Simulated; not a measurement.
The calculation used DFT PBE, scalar-relativistic, plane waves, PAW. Cutoff 420 eV, Γ-centred meshes of about 0.25 Å⁻¹ or finer for metals and 0.3 Å⁻¹ for insulators (2π included), Gaussian smearing. No spin polarisation.

Temperature and zero-point effects are left out.

Two forms of Rb4CdS3 were relaxed alike.

A.

```xyz
8
Lattice="4.7071 0.0000 0.0000 0.0000 5.0456 0.0000 0.0000 0.0000 12.0443" Properties=species:S:1:pos:R:3 pbc="T T T"
Rb    0.0000    0.0000    4.5959
Rb    0.0000    2.5228   10.0872
Rb    2.3535    2.5228    1.6768
Rb    2.3535    0.0000    7.7197
Cd    0.0000    0.0000    0.7339
S     0.0000    2.5228    6.5455
S     2.3535    2.5228    5.7547
S     2.3535    0.0000   11.0636
```

B.

```xyz
8
Lattice="-3.2365 3.2365 7.6085 3.2365 -3.2365 7.6085 3.2365 3.2365 -7.6085" Properties=species:S:1:pos:R:3 pbc="T T T"
Rb    0.0000    3.2365    0.0000
Rb    3.2365    0.0000    0.0000
Rb    0.0000    3.2365    3.8043
Rb    3.2365    0.0000    3.8043
Cd    0.0000    0.0000    7.6085
S     0.0000    0.0000    5.2729
S     0.0000    0.0000    9.9442
S     0.0000    0.0000    0.0000
```

Problem. Which would you expect to be lower, and how large is the difference?

Solution. B is lower, by 58 meV/atom. A has space group Pmm2 (No. 25), 35.8 Å³/atom and no gap on its mesh; B has space group I4/mmm (No. 139), 39.8 Å³/atom and a gap of 0.71 eV. Counting S atoms around Cd and Rb (those within 1.25 times the shortest such distance or 1.15 times the sum of covalent radii; a plus sign parts nearer from farther groups; a slash parts the counts of unlike sites), A has Rb 2+1/5/2+4/7, Cd 2 and B has Rb 4/2+4, Cd 2. The lower one is the more open, so pressure narrows the difference. Both come from trial cells of a structure search, whose lowest cell (Cm, 41.3 Å³/atom) lies 197 meV/atom below the lower of the two.

Kohn–Sham gaps at this level usually fall short of measured ones. The zero gap of Pmm2 may come from the functional, which often closes small gaps, or the cell may be a true semimetal. Cells relaxed within their symmetry can be saddle points. Some structure types and database cells were kept out of the candidates from the start, so a known form may be missing.

Time and hardware: 3 of the runs behind this (PBE cell relaxation; inputs of 8 atoms) needed 4.4 to 16 min of wall time each, on one thread of Intel Xeon at 2.5 GHz (Skylake/Cascade Lake). Launch command: `dft run input.yaml --threads 1 --pin off --max-ram 2560MiB --backend cpu --events-out ev --progress --plain --runs-dir out`. The hosts were shared with other jobs. The program was a development build.
